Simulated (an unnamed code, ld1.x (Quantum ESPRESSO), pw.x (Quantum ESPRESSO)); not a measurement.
# From atom to crystal: ultrasoft potential for B (Z = 5)

```
Element                 : boron
Generator               : ld1.x (Quantum ESPRESSO) 7.5
Type                    : ultrasoft
Functional              : PBE
Relativity              : scalar-relativistic
Frozen core             : [He]
Valence charge          : 3
Reference configuration : 2s2 2p1
Partial waves           : 2s (bound): rcut 1.15, rcutus 1.40 bohr; 2s channel at 0.45 Ry: rcut 1.15, rcutus 1.40 bohr; 2p (bound): rcut 2.40, rcutus 3.10 bohr; 2p channel at 2.6 Ry: rcut 2.40, rcutus 3.10 bohr; 3d channel at 0.15 Ry: rc 2.85 bohr
Local potential         : the d channel
Core correction         : a·sin(br)/r model core inside 1.10 bohr
Augmentation charge     : PSQ, inside the norm-conserving radii
```

Atomic tests: cutoffs needed: 10 Ry and 18 Ry (the cutoffs (Ry, on a coarse ladder) from which the occupation-weighted sum of valence levels, in a spherical-Bessel basis at the reference potential, stays within 10 and 1 mRy of its value at 400 Ry); ghost test: no extra level below or beside the all-electron valence levels (s, p, d, f tested) (spherical-Bessel basis up to 400 Ry, 20 bohr box); largest excitation error: +76 meV (all-electron minus pseudo) for 2s1 2p0, out of 7 test configurations.

Crystal test: bcc B in pw.x 7.5, no spin, 18³ k-points, Fermi–Dirac smearing 0.01 Ry, cutoffs 40/320 Ry. The reference is all-electron LAPW (unnamed code) with the same functional, mesh and smearing; V0 and B0 come from Birch–Murnaghan fits to the pressures at five volumes. Errors are pseudo minus all-electron; Δ is the rms difference of the E(V) curves that follow from these fits, minima aligned, over ±6 % about the mean V0. Mesh and smearing are coarse, so the numbers serve the comparison and aren't converged zero-temperature values; the lattice is a test structure that the element need not adopt.

All-electron: a0 = 2.308 Å (V0 = 6.15 Å³/atom), B0 = 225.7 GPa.

**Question.** How far does the potential miss the all-electron equation of state?

**Answer.** mean pressure error (GPa): +16.90. The pressure does not cross zero within the volumes sampled, so no fit is given. The largest radius (3.10 bohr) exceeds half the bond length (1.89 bohr), so the spheres overlap, which is one possible source of error among others. This is a poor potential for the solid.

```json
{"V (Å³/atom)": "5.869", "P all-electron (GPa)": "11.78", "P pseudo (GPa)": "30.63"}
{"V (Å³/atom)": "6.024", "P all-electron (GPa)": "4.93", "P pseudo (GPa)": "22.73"}
{"V (Å³/atom)": "6.178", "P all-electron (GPa)": "-1.02", "P pseudo (GPa)": "15.81"}
{"V (Å³/atom)": "6.332", "P all-electron (GPa)": "-6.17", "P pseudo (GPa)": "9.76"}
{"V (Å³/atom)": "6.487", "P all-electron (GPa)": "-10.61", "P pseudo (GPa)": "4.47"}
```

**Question.** At the middle volume, how do free energy and pressure move when the wave cutoff is lowered (ecutrho held at 320 Ry)?

**Answer.**

```json
{"cutoff (Ry)": "18", "shift of F (meV/atom)": "+8.7", "shift of P (GPa)": "-0.49"}
{"cutoff (Ry)": "24", "shift of F (meV/atom)": "+1.8", "shift of P (GPa)": "-0.10"}
{"cutoff (Ry)": "32", "shift of F (meV/atom)": "+0.7", "shift of P (GPa)": "-0.05"}
```

The 8 pw.x runs together took about 16 s on one core of a shared server CPU.
